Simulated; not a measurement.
## VSe2: a two-dimensional sheet

The cell was found from a structure generator's guess, not taken from experiment.

The calculation used DFT PBE, scalar-relativistic, plane waves, PAW. Settings: cutoff 420 eV, Γ-centred mesh 18×18×1 on the computed 3-atom cell, Gaussian smearing of 0.10 eV; collinear spin from starting moments 0.7 0.0 0.0 μB.

The sheet is periodic along a and b; c holds vacuum.

```
CELL_PARAMETERS angstrom
3.34082 0.00000 0.00000
-1.67041 2.89324 0.00000
0.00000 0.00000 29.77566
ATOMIC_POSITIONS crystal
V 0.00000 0.00000 0.28547
Se 0.33333 0.66667 0.33845
Se 0.66667 0.33333 0.23249
```

The zero of energy is the elements' standard structures at the same level; no fitted shifts are applied.

```yaml
Layer_group: p-3m1 (No. 72)
In-plane_cell: a = 3.341 Å, b = 3.341 Å, γ = 120.0°
Area_per_atom: 3.22 Å²
Thickness_between_the_outermost_nuclei: 3.16 Å
Formation_energy: −0.70 eV/atom
Band_gap_over_mesh_and_path: none (metal or semimetal)
Net_moment_per_atom: 0.20 μB
Moment_by_site: V 0.6 μB
Density_of_states_at_the_Fermi_level: 1.4 states/eV per cell
Löwdin_character_within_0.5_eV_of_the_Fermi_level: V 3d 78 %, Se 4p 20 %
Bader_charges_e: V1 1.28, Se2 -0.64, Se3 -0.64
```

The last run used collinear spin, an 18×18×1 mesh for its 3-atom cell and Gaussian smearing of 0.10 eV. No Hubbard U is applied to the 3d shell of V. The reference form of Se is held partly by dispersion forces, which this level lacks. The magnetic state reached may not be the lowest.

Time and hardware: one of the runs behind this (3 atoms in its input, 3 SCF iterations), needed 2.4 min on one thread of Intel Xeon at 2.7 GHz, with a peak memory of 0.84 GiB. The command was `dft run input.yaml --threads 1 --pin off --max-ram 2560MiB --backend cpu --events-out ev --progress --plain --runs-dir out`. The host was shared, and the program was a development build.
